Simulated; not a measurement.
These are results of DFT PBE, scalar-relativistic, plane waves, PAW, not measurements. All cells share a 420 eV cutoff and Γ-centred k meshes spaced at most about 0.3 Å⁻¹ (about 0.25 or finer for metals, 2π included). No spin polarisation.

Each guess is relaxed in cell and atoms at zero pressure, on a coarse mesh first where it starts far from rest and then on a converged one. The steps can't lower the symmetry of the start, but it can rise. Energies are static (0 K, no zero-point motion).

Two unrelaxed guesses for HfNbSe4:

A.

```
Hf Nb Se
1.0
     0.00000    4.26432    4.26432
     4.26432    0.00000    4.26432
     4.26432    4.26432    0.00000
Hf Nb Se
1 1 4
Cartesian
  6.3965 6.3965 6.3965
  0.0000 0.0000 0.0000
  3.2009 5.3278 5.3278
  3.2009 3.2009 3.2009
  5.3278 3.2009 5.3278
  5.3278 5.3278 3.2009
```

B.

```
Hf Nb Se
1.0
     4.52732    0.00000    0.00000
    -2.26366    3.92077    0.00000
     0.00000    0.00000    8.91071
Hf Nb Se
1 1 4
Direct
  0.00000 0.00000 0.15954
  0.00000 0.00000 0.82463
  0.33333 0.66667 0.68268
  0.66667 0.33333 0.68268
  0.33333 0.66667 0.04505
  0.66667 0.33333 0.04505
```

**Question.** Which guess leads to the lower structure, and by how much?

**Answer.** B ends lower, by 0.84 eV/atom. A: F-43m at 25.8 Å³/atom → F-43m at 20.1 Å³/atom; B: P6mm at 26.4 Å³/atom → P6mm at 26.2 Å³/atom. Counting Se atoms around Hf and Nb (those within 1.25 times the shortest such distance or 1.15 times the sum of covalent radii), the end of A has Hf 12, Nb 12 and the end of B has Hf 6, Nb 6. End of A. Conventional cell: a = 7.837 Å. Hf is surrounded by 12 Se at 3.25 Å and 4 Nb at 3.39 Å; Nb is surrounded by 12 Se at 3.25 Å and 4 Hf at 3.39 Å; Se has 6 Se at 2.77–2.78 Å, 3 Nb at 3.25 Å and 3 Hf at 3.25 Å. End of B. Conventional cell: a = 4.753 Å, c = 8.022 Å. Hf has 6 Se at 2.83 Å and 1 Nb at 2.96 Å; Nb is surrounded by 6 Se at 2.74 Å and 1 Hf at 2.96 Å; Se on its first site is surrounded by 3 Se at 2.74 Å and 3 Nb at 2.74 Å; 1 more site not described.

Ends held by symmetry can be saddle points. Neither end is the lowest form computed: that has Hf and Nb ordered on fluorite sites, space group P4/mmm (No. 123) and lies 0.55 eV/atom below the better end. Weakly bound directions are ill-defined at this level, which has no dispersion term (P6mm), and this can change margins and order among such cells. Spin–orbit coupling, which can matter for Hf, is left out. In P6mm, F-43m an odd number of electrons in the primitive cell allows no gap without spin; a larger cell or a magnetic state could open one. A magnetic state wasn't ruled out in cells without spin, among them P6mm, F-43m. Some types were kept out of the candidates beforehand, so the set may lack a known form.
